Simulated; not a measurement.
Input

```yaml
crystal:
  lattice:
    - [2.870107423, 0.0, 0.0]
    - [-1.4350537115, 2.4855859399, 0.0]
    - [0.0, 0.0, 5.2418368265]
  atoms:
    - { symbol: Nb, position: [0.3333333333, 0.6666666667, 0.25] }
    - { symbol: Nb, position: [0.6666666667, 0.3333333333, 0.75] }
hamiltonian:
  xc: pbe
  pseudopotentials:
    kind: paw_fr
    paw:
      Nb: "pseudopotentials/Nb.paw"
basis:
  ecutwfc: 420
  fft_grid_basis: typed
kpoints:
  mp_grid: { grid: [13, 13, 6], shift: [0, 0, 0] }
magnetization:
  noncollinear: true
  spin_orbit: true
scf:
  occupations: { method: fermi_dirac, width: 0.1 }
```

Output

```
Engine: dft, x86_64-unknown-linux-gnu
Pseudopotentials: kind: paw_fr
Pseudopotential: Nb, paw_fr, valence charge 13, recommended cutoff 420 eV (normal) 
Functional definition: PBE
  parameter kappa = 0.804
  parameter beta = 0.06672455060314922
  exchange = pbe_x(kappa = kappa, mu = beta*pi^2/3)
  correlation = pbe_c(beta = beta)
non-collinear run that drives no moment, with spin-orbit: no starting moment large enough to seed its density (crystal.atoms[].spin), no starting occupations that ask for one, no magnetisation constraint and no magnetic field, so the semilocal B_xc is pinned to zero
Crystal: 2 atoms, lattice volume = 37.395 Å³
Basis set: ecut = 420 eV, 725 PW (Γ)
Bands: 34, of which v1, the nominal top of the filled ones, is band 26 counted from 1 (25 counted from 0)
Symmetry: 24 space group operations + 24 with time reversal
Magnetic group: BNS 194.264 (UNI 1494), of the structure as read, at distance tolerance 3.3e-5 Å
k-points: 84 of 1014
Projection manifold: j_resolved (fully-relativistic pseudo-atomic orbitals)
Non-local potential: Nb, projectors of the file, l = 0: 3, l = 1: 4, l = 2: 4, l = 3: 2
PAW form: soft (Blöchl's): semilocal exchange-correlation on the pseudo side does not see the compensation charge
PAW one-centre angular grid: Nb, 590 points (default); XC on 64 Gauss nodes
Initial density: superposition of atomic densities (chi_scale 0.1, normalization cell)
Initial wavefunctions: pseudopotential atomic-orbital guess
Functional: x = pbe(κ = 0.804, μ = 0.2195149727645171), c = pbe(β = 0.06672455060314922)
SCF iter   1: F=—  HF=-9106.918559 eV  |F-HF|=—  |Δ(HF+E_count)|=         —  Δρ=7.66e-2  dr2=2.44e0  dr2_m=0.00e0 (ungated)  ethr=3.10e-3  |M|=0.00e0 ∫|m|=0.00e0 μB  |m|>n=0.0e0 m-floor=0.0e0 τ_xc=0.0e0  β_m=0.30  ⟨swp⟩=5.3  Hψ=6924  notcnv=0
spin=Noncollinear: Kerker preconditioning applied to the charge; magnetization (m_x, m_y, m_z) channels mix plain (no charge-response kernel on spin).
SCF iter   2: F=—  HF=-9106.487351 eV  |F-HF|=—  |Δ(HF+E_count)|=   4.31e-1  Δρ=5.72e-2  dr2=1.32e0  dr2_m=0.00e0 (ungated)  ethr=3.10e-3  |M|=0.00e0 ∫|m|=0.00e0 μB  |m|>n=0.0e0 m-floor=0.0e0 τ_xc=0.0e0  β_m=0.65  ⟨swp⟩=2.8  Hψ=2327  notcnv=0
SCF iter   3: F=—  HF=-9106.029024 eV  |F-HF|=—  |Δ(HF+E_count)|=   4.58e-1  Δρ=7.08e-3  dr2=8.28e-3  dr2_m=0.00e0 (ungated)  ethr=3.10e-3  |M|=0.00e0 ∫|m|=0.00e0 μB  |m|>n=0.0e0 m-floor=0.0e0 τ_xc=0.0e0  β_m=0.82  ⟨swp⟩=2.1  Hψ=2743  notcnv=0
SCF iter   4: F=—  HF=-9106.030820 eV  |F-HF|=—  |Δ(HF+E_count)|=   1.80e-3  Δρ=1.31e-3  dr2=4.83e-4  dr2_m=0.00e0 (ungated)  ethr=3.19e-5  |M|=0.00e0 ∫|m|=0.00e0 μB  |m|>n=0.0e0 m-floor=0.0e0 τ_xc=0.0e0  β_m=0.91  ⟨swp⟩=2.0  Hψ=2673  notcnv=0
SCF iter   5: F=—  HF=-9106.030824 eV  |F-HF|=—  |Δ(HF+E_count)|=   4.47e-6  Δρ=1.97e-4  dr2=7.44e-6  dr2_m=0.00e0 (ungated)  ethr=1.86e-6  |M|=0.00e0 ∫|m|=0.00e0 μB  |m|>n=0.0e0 m-floor=0.0e0 τ_xc=0.0e0  β_m=0.96  ⟨swp⟩=2.4  Hψ=2054  notcnv=0
SCF iter   6: F=—  HF=-9106.030829 eV  |F-HF|=—  |Δ(HF+E_count)|=   4.64e-6  Δρ=2.76e-5  dr2=1.93e-7  dr2_m=0.00e0 (ungated)  ethr=2.86e-8  |M|=0.00e0 ∫|m|=0.00e0 μB  |m|>n=0.0e0 m-floor=0.0e0 τ_xc=0.0e0  β_m=0.98  ⟨swp⟩=2.2  Hψ=2570  notcnv=0
SCF iter   7: F=-9106.030829 eV  HF=-9106.030829 eV  |F-HF|=2.13e-9  |Δ(HF+E_count)|=   3.14e-8  Δρ=5.30e-6  dr2=6.68e-9  dr2_m=0.00e0 (ungated)  ethr=3.85e-10  |M|=0.00e0 ∫|m|=0.00e0 μB  |m|>n=0.0e0 m-floor=0.0e0 τ_xc=0.0e0  ⟨swp⟩=2.0  Hψ=2852  notcnv=0
SCF 1 converged in 7 iterations: F = -9106.030829 eV  dr2 = 6.68e-9
SCF converged after 7 iterations
Magnetization: |M| = 0.0000 μB,  M = (+0.0000, +0.0000, +0.0000) μB
Absolute magnetization: 0.0000 μB (∫|m|)
  site 0: m = (+0.0000, +0.0000, +0.0000) μB, |m| = 0.0000 μB  (R = 1.18 Å)
  site 1: m = (+0.0000, +0.0000, +0.0000) μB, |m| = 0.0000 μB  (R = 1.18 Å)
Free energy (F): -9106.030829 eV
Harris-Foulkes:  -9106.030829 eV  (|F-HF|=2.13e-9)
Internal energy: -9105.942796 eV  (E = F + TS)
E sigma→0 (E₀):  -9105.986813 eV
Entropy (-TS):   -0.088033 eV (-44.016 meV/atom)
Fermi energy:    17.377192 eV
--- Per-component energies (eV) ---
  E_band       = -154.221879
  E_kinetic    = 788.791754
  E_local      = -1442.614705  (includes V_loc(G=0)·N_el)
  E_nonlocal   = 239.821672
  E_hartree    = 450.317976
  E_xc         = -350.648924
  E_vxc        = -425.327746  (∫ρ·V_xc dr)
  E_paw        = -6148.665218  (= ΣΔE_a)
  E_vpaw       = -215.527139  (= ΣTr[D̂ρ^β])
  E_aug_tail   = 0.000013  (compensation charges beyond the density's cutoff)
  E_ewald      = -2642.945365
  E_smearing   = -0.088033  (= −TS)
  E_closure    = 0.000000  (closes the sum)
  Σ components = -9106.030829   (vs F -9106.030829, Δ=0.00e0)
```

The run behind this (2 atoms in its input) took 16 s of wall time on one thread (processor not recorded). The program was a development build.
